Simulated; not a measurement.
What DFT gives for YAlGe

```
CELL_PARAMETERS angstrom
4.13342 -0.06707 -0.08358
2.15314 -5.42639 -0.01458
0.11895 0.03005 -5.90833
ATOMIC_POSITIONS crystal
Y 0.27271 0.39724 0.77928
Y 0.69118 0.61888 0.24796
Ge 0.57444 0.81094 0.74760
Ge 0.36714 0.19291 0.26126
Al 0.98736 0.01385 0.00945
Al 0.03805 0.97204 0.49961
```

Level: r2SCAN, no spin polarisation; 500 eV; 5×4×3 (shifted by 0.5, 0, 0 steps) mesh; methfessel-paxton occupations (width 0.0337 eV); the program, fixed geometry.

Q: What does the stress say?

A: The pressure is -4.7 GPa (compression positive), so with the atoms held at these fractions the cell would first shrink; the forces are large, so a full relaxation may end otherwise. The principal stresses -7.4, -4.4, -2.1 GPa differ, so its shape would change too.

Q: Which atom feels the largest force, and which way?

A: The largest is on Al6: 1.17 eV/Å, components (-0.98, -0.56, -0.32). It makes 128° with the line to a nearest neighbour, Ge3 at 2.57 Å.

Q: Give the Bader charges.

A: Bader charges in e: Y +1.58, Al +0.40 to +0.61, Ge -2.08. In the mean Y gives up most and Ge takes most.

Q: Is there a gap?

A: It is a metal, with about 2.1 states/eV a cell as the mean within 0.25 eV of the Fermi level, mostly Y d (47 %), Ge p (27 %) and Al p (13 %).

Origin: a known structure type with other elements, at an estimated volume, so it need not be a known compound. Caveats: the k mesh is coarse if the cell is a metal.

The run behind this (6 atoms in its input) needed 2 min (wall time) on one thread (processor not recorded). The program was a development build.
